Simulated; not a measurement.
Level of theory: DFT PBE, scalar-relativistic, plane waves, PAW. Settings: cutoff 420 eV, Γ-centred meshes spaced at most about 0.3 Å⁻¹, and about 0.25 Å⁻¹ or finer for metals (2π included), Gaussian smearing. Spin is collinear in cells that carry moments; the others ran without spin or lost their moments.

Each guess is relaxed in cell and atoms at zero pressure, on a coarse mesh first where it starts far from rest and then on a converged one. The steps can't lower the symmetry of the start, but it can rise. Energies are static (0 K, no zero-point motion).

Two unrelaxed guesses for NbInSe4:

A.

```
Nb In Se
1.0
     4.15615    0.00000    0.00000
    -2.07807    3.59933    0.00000
     0.00000    0.00000    8.85364
Nb In Se
1 1 4
Direct
  0.00000 0.00000 0.50000
  0.00000 0.00000 0.00000
  0.33333 0.66667 0.74314
  0.33333 0.66667 0.25686
  0.66667 0.33333 0.74314
  0.66667 0.33333 0.25686
```

B.

```
Nb In Se
1.0
     0.00000    4.16821    4.16821
     4.16821    0.00000    4.16821
     4.16821    4.16821    0.00000
Nb In Se
1 1 4
Direct
  0.50000 0.50000 0.50000
  0.25000 0.25000 0.25000
  0.87617 0.37148 0.87617
  0.87617 0.87617 0.37148
  0.87617 0.87617 0.87617
  0.37148 0.87617 0.87617
```

Question: Which guess leads to the lower structure, and by how much?

Answer: A ends lower, by 0.50 eV/atom. A: P6/mmm at 22.1 Å³/atom → P6/mmm at 21.2 Å³/atom; B: F-43m at 24.1 Å³/atom → F-43m at 22.6 Å³/atom. Counting Se atoms around In and Nb (those within 1.25 times the shortest such distance or 1.15 times the sum of covalent radii, 1.27 where that leaves under three; the shortest distance is added where it exceeds 1.18 times the sum of covalent radii), the end of A has Nb 12, In 12 from 3.3 Å and the end of B has Nb 12 from 3.4 Å, In 12 from 3.4 Å. End of A. Conventional cell: a = 4.815 Å, c = 6.347 Å. Nb has 12 Se at 3.09 Å and 2 In at 3.17 Å; In has 2 Nb at 3.17 Å and 12 Se at 3.33 Å; Se is surrounded by 4 Se at 2.69–2.78 Å, 3 Nb at 3.09 Å and 3 In at 3.33 Å. End of B. Conventional cell: a = 8.158 Å. In is surrounded by 12 Se at 3.38 Å and 4 Nb at 3.53 Å; Nb has 12 Se at 3.38 Å and 4 In at 3.53 Å; around Se lie 6 Se at 2.87–2.90 Å, 3 Nb at 3.38 Å and 3 In at 3.38 Å.

Ends held by symmetry can be saddle points. Even the lowest of the cells shown lies +0.19 eV/atom against the elements. The magnetic state reached may not be the lowest. Some candidate types were left out of the draw beforehand, so a known form may be missing.
